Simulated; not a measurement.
Structure types of GaP were relaxed at one common pressure (all-electron LAPW under PBE, scalar-relativistic, no spin polarisation, zero temperature). They take these volumes:

```json
{"type": "rocksalt", "space group": "Fm-3m", "V (Å³/atom)": "15.97"}
{"type": "CsCl", "space group": "Pm-3m", "V (Å³/atom)": "15.26"}
{"type": "zincblende", "space group": "F-43m", "V (Å³/atom)": "19.23"}
{"type": "wurtzite", "space group": "P6_3mc", "V (Å³/atom)": "19.23"}
{"type": "NiAs", "space group": "P6_3/mmc", "V (Å³/atom)": "16.12"}
```

Task: At about which pressure, and is the densest type also the lowest in enthalpy?

Result: 7.5 GPa. The densest is CsCl, and it is 565 meV/atom above zincblende: its gain in pV doesn't pay for its higher energy here.

Time and hardware: 5 timed runs behind this (inputs of 2 to 4 atoms) needed 27 to 80 s of wall time each (median 43 s), on one thread of Arm Neoverse V2. The hosts were shared, so the times are rough. The program was a development build.
